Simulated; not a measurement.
Molecular dynamics on a 1×1×1 supercell (4 atoms) of K3As (BiF3 type), relaxed with r2SCAN. Forces come from PBE: a Langevin thermostat at fixed volume, 800 K, steps of 1.5 fs. Spin polarisation is off, nuclei are classical, and the run is far too short for thermal averages. The structure comes from a prototype and may be hypothetical.

```yaml
crystal:
  lattice:
    - [0.0, 4.0271488562, 4.0271488562]
    - [4.0271488562, 0.0, 4.0271488562]
    - [4.0271488562, 4.0271488562, 0.0]
  atoms:
    - { symbol: K, position: [0.25, 0.25, 0.25] }
    - { symbol: K, position: [0.75, 0.75, 0.75] }
    - { symbol: K, position: [0.5, 0.5, 0.5] }
    - { symbol: As, position: [0.0, 0.0, 0.0] }
kpoints:
  mp_grid: { grid: [4, 4, 4] }
hamiltonian:
  xc: pbe
scf:
  occupations: { method: fermi_dirac, width: 0.069 }
md:
  ensemble: nvt_langevin
  temperature: 800
  timestep: 1.5
  n_steps: 20
  initial_velocities: maxwell_boltzmann
  seed: 9883
```

Command: `dft run input.yaml --threads 4 --pin off --max-ram 3686MiB --backend cpu --events-out ev --progress --plain --runs-dir out`. It took 39 s on 4 threads of Arm Neoverse V1, on a shared host; peak host memory 0.49 GiB.

Question: How do temperature and energy develop?

Answer: The temperature starts at 600 K, is lowest at step 18 (284 K, 27 fs) and ends at 350 K. The thermostat hasn't had time to restore it. The atoms start on their lattice sites with kinetic energy alone, so much of it first passes into potential energy. The first value is 3/4 of the setting, since velocities are drawn without the motion of the centre of mass and T is counted over all atoms. By the last step the atoms have moved 0.13 Å in the root mean square, the drift of the whole cell taken out, 0.16 Å at most.
```
step  t (fs)  T (K)  free energy F from step 0 (meV/atom)  kinetic energy (meV/atom)  largest force (eV/Å)
   0       0    600                                   0.0                       77.6                  0.00
   1     1.5    559                                   0.1                       72.3                  0.03
   2       3    643                                   0.4                       83.2                  0.05
   3     4.5    648                                   0.8                       83.8                  0.08
   4       6    591                                   1.4                       76.4                  0.11
   5     7.5    565                                   2.1                       73.0                  0.13
   6       9    590                                   2.8                       76.2                  0.16
   7    10.5    598                                   3.7                       77.3                  0.19
   8      12    595                                   4.8                       76.9                  0.21
   9    13.5    492                                   5.9                       63.6                  0.24
  10      15    530                                   7.1                       68.6                  0.27
  11    16.5    492                                   8.3                       63.6                  0.29
  12      18    528                                   9.5                       68.3                  0.31
  13    19.5    481                                  10.8                       62.2                  0.34
  14      21    347                                  12.0                       44.9                  0.36
  15    22.5    313                                  13.1                       40.5                  0.38
  16      24    364                                  14.3                       47.1                  0.40
  17    25.5    291                                  15.5                       37.6                  0.42
  18      27    284                                  16.5                       36.8                  0.44
  19    28.5    312                                  17.7                       40.4                  0.46
  20      30    350                                  19.0                       45.3                  0.48
```

Positions (Å) and forces (eV/Å) at step 20:
```
K    2.091   2.128   1.850    -0.244  -0.284   0.298
K    6.089   6.114   6.056    -0.097  -0.111  -0.187
K    4.053   3.999   3.893     0.045   0.133   0.045
As  -0.103  -0.024   0.023     0.297   0.261  -0.156
```
